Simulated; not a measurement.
# CoN: a sweep of LAPW's plane-wave cutoff

How much do the results for CoN depend on LAPW's plane-wave cutoff?

Method: DFT, PBE, all-electron LAPW, scalar-relativistic.

1 further run of the same task is left out (set aside as unsound or not needed).

## (1) The starting structure

The structure is cubic, space group Fm-3m (No. 225). The conventional cell has a = 4.001 Å, b = 4.001 Å, c = 4.001 Å, α = 90.00°, β = 90.00°, γ = 90.00°. Co (site symmetry m-3m) is surrounded by 6 N at 2.00 Å. N (site symmetry m-3m) has 6 Co at 2.00 Å as nearest neighbours.

Structure file:

```cif
data_structure
_symmetry_space_group_name_H-M 'P 1'
_symmetry_Int_Tables_number 1
_cell_length_a 2.8293
_cell_length_b 2.8293
_cell_length_c 2.8293
_cell_angle_alpha 60.000
_cell_angle_beta 60.000
_cell_angle_gamma 60.000
_cell_volume 16.02
loop_
_atom_site_label
_atom_site_type_symbol
_atom_site_fract_x
_atom_site_fract_y
_atom_site_fract_z
_atom_site_occupancy
Co1 Co 0.00000 0.00000 0.00000 1
N1 N 0.50000 0.50000 0.50000 1
```

The structure (rocksalt type) was typed from a prototype and relaxed by PAW; whether it is the ground state wasn't tested.

Atoms are numbered in the order of the input: Co1, N2.

## (2) With plane-wave cutoff typed as 120 eV

input.yaml reads:

```yaml
crystal:
  lattice:
    - [0.0, 2.0006303449, 2.0006303449]
    - [2.0006303449, 0.0, 2.0006303449]
    - [2.0006303449, 2.0006303449, 0.0]
  atoms:
    - { symbol: Co, position: [0.0, 0.0, 0.0], spin: 2.0 }
    - { symbol: "N", position: [0.5, 0.5, 0.5] }
magnetization:
  spin_polarized: true
kpoints:
  mp_grid: { grid: [14, 14, 14] }
scf:
  occupations: { method: fermi_dirac, width: 0.08 }
hamiltonian:
  xc: pbe
  pseudopotentials: { kind: all_electron, lapw: { basis_error: 0.001 } }
output:
  forces: true
  stress: true
  eigenvalues: true
basis:
  ecutwfc: 120
```

The run is started by

```sh
> dft run input.yaml --threads 1 --pin off --max-ram 3072MiB --backend cpu --events-out ev --progress --plain --runs-dir out
```

## (3) With plane-wave cutoff typed as 150 eV

Changes to input.yaml since step 2:

```diff
@@ -22,2 +22,2 @@
 basis:
-  ecutwfc: 120
+  ecutwfc: 150
```

## (4) With plane-wave cutoff typed as 260 eV

Changes to input.yaml since step 3:

```diff
@@ -22,2 +22,2 @@
 basis:
-  ecutwfc: 150
+  ecutwfc: 260
```

## (5) With plane-wave cutoff typed as 500 eV

Changes to input.yaml since step 4:

```diff
@@ -22,2 +22,2 @@
 basis:
-  ecutwfc: 260
+  ecutwfc: 500
```

(Steps that only read results are left out.)

Q: Predict the outcome of this session. Wanted: energy error of the loosest run; pressure, lowest to highest; largest moment, lowest to highest.

**Answer**, as computed:

| quantity | value |
| --- | --- |
| energy error of the loosest run (LAPW) | 684.3 meV/atom |
| within 1 meV/atom from | no run before the tightest |
| pressure, lowest to highest (LAPW) | -0.08 to 11.97 GPa |
| largest moment, lowest to highest (LAPW) | 0.13 to 0.22 μB |

**Reading.** The loosest usable run is off by 684.3 meV/atom from the tightest; even the run before the tightest is more than 1 meV/atom away, so the sweep hasn't shown convergence. The energy falls at every step, as a growing basis should make it. The pressure spans 12.05 GPa (LAPW). The tightest run took 44 s against 22 s for the loosest. Other magnetic orders may lie lower; this is the state that the run reached.
